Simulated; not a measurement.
All numbers below come from DFT PBE, scalar-relativistic, plane waves, PAW. All cells share a 420 eV cutoff and Γ-centred k meshes spaced at most about 0.3 Å⁻¹ (about 0.25 or finer for metals, 2π included). Collinear spin in cells that started with moments and kept them past the coarse steps, no spin elsewhere.

Temperature and zero-point effects are left out.

Two relaxed structures of CrTe:

A. (site moments Cr 3.8; Te -0.2 μB)

```cif
data_structure
_symmetry_space_group_name_H-M 'P-6m2'
_symmetry_Int_Tables_number 187
_cell_length_a 3.9257
_cell_length_b 3.9257
_cell_length_c 3.6158
_cell_angle_alpha 90.000
_cell_angle_beta 90.000
_cell_angle_gamma 120.000
_cell_volume 48.26
loop_
_atom_site_label
_atom_site_type_symbol
_atom_site_symmetry_multiplicity
_atom_site_Wyckoff_symbol
_atom_site_fract_x
_atom_site_fract_y
_atom_site_fract_z
_atom_site_occupancy
Cr1 Cr 1 f 0.66667 0.33333 0.50000 1
Te1 Te 1 c 0.33333 0.66667 0.00000 1
```

B. (site moments Cr 3.8; Te -0.2 μB)

```cif
data_structure
_symmetry_space_group_name_H-M 'Pm-3m'
_symmetry_Int_Tables_number 221
_cell_length_a 3.5211
_cell_length_b 3.5211
_cell_length_c 3.5211
_cell_angle_alpha 90.000
_cell_angle_beta 90.000
_cell_angle_gamma 90.000
_cell_volume 43.66
loop_
_atom_site_label
_atom_site_type_symbol
_atom_site_symmetry_multiplicity
_atom_site_Wyckoff_symbol
_atom_site_fract_x
_atom_site_fract_y
_atom_site_fract_z
_atom_site_occupancy
Cr1 Cr 1 a 0.00000 0.00000 0.00000 1
Te1 Te 1 b 0.50000 0.50000 0.50000 1
```

Task: Which would you expect to be lower, and how large is the difference?

Result: A is lower, by 161 meV/atom. A has the tungsten carbide type, space group P-6m2 (No. 187), 24.1 Å³/atom and no gap on its mesh; B has the caesium chloride type, space group Pm-3m (No. 221), 21.8 Å³/atom and no gap. Counting Te atoms around Cr (those within 1.25 times the shortest such distance or 1.15 times the sum of covalent radii, 1.27 where that leaves under three), A has Cr 6 and B has Cr 8. The lower one is the more open, so pressure narrows the difference. Even the lower one lies +0.18 eV/atom against the reference forms of the elements (uncorrected), so neither is stable at this level. In A, Cr is surrounded by 6 Te at 2.90 Å; Te has 6 Cr at 2.90 Å. In B, Cr is surrounded by 8 Te at 3.05 Å and 6 Cr at 3.52 Å; Te has 8 Cr at 3.05 Å and 6 Te at 3.52 Å. Both come from invented guesses. The part of the Crystallography Open Database at hand lists CrTe in space groups No. 62, 194; no cell shown has one of them.

These runs have no spin–orbit coupling, which can matter for Te. Another magnetic order may lie lower. Cells relaxed within their symmetry can be saddle points.

Run times: of two of the runs behind this (PBE cell relaxation; inputs of 2 atoms), the shorter took 70 s of wall time and the longer 2 min, on one thread of Intel Xeon at 2.6 GHz (Ice Lake). Launch command: `dft run input.yaml --threads 1 --pin off --max-ram 2560MiB --backend cpu --events-out ev --progress --plain --runs-dir out`. The hosts were shared, so the times are rough. The program was a development build.
